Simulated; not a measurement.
A crystal relaxed with r2SCAN has space group P4mm (No. 99) and a = 3.904 Å, c = 3.923 Å.

| atom | site | x | y | z |
| --- | --- | --- | --- | --- |
| Sr | 1b | 0.5000 | 0.5000 | 0.5814 |
| Ti | 1a | 0.0000 | 0.0000 | 0.0850 |
| Xx | 2c | 0.0000 | 0.5000 | 0.0646 |
| Xx | 1a | 0.0000 | 0.0000 | 0.5645 |

r2SCAN gives an indirect gap of 2.28 eV, from A to Γ; the least direct gap is 2.73 eV at Γ. The HSE06 gap is indirect, 3.35 eV (A to Γ), below the direct gap of 3.81 eV at Γ. Meshes: r2SCAN 6×6×6, HSE06 4×4×4. r2SCAN's ε∞ is 5.6 along x and y, 5.4 along z.

**Question.** Which element is Xx?
A. Te
B. Se
C. O
D. S

**Answer.** C. Xx is O: a 5-atom cell of SrTiO₃ built on tetragonal BaTiO3 (relaxed group P4mm). Sr has 12 O at 2.72–2.81 Å; Ti has 6 O at 1.88–2.04 Å; O has 2 Ti at 1.95 Å and 4 Sr at 2.72–2.81 Å; O has 2 Ti at 1.88–2.04 Å and 4 Sr at 2.76 Å.

Spin-unpolarised throughout. Whether this structure exists isn't addressed.

The meshes of the hybrids are coarse, so their gaps aren't converged to the digits shown.

For a response run the program warns that the ground state's bands aren't all converged, so ε∞ carries an extra error.

Cost: 6 timed runs behind this (inputs of 5 atoms) needed 5.2 to 62 s of wall time each (median 30 s), on 2 threads of AMD EPYC 7R13 (Zen 3), plus one NVIDIA H100 GPU for 2 of the runs. The hosts were shared with other jobs. The program was a development build.
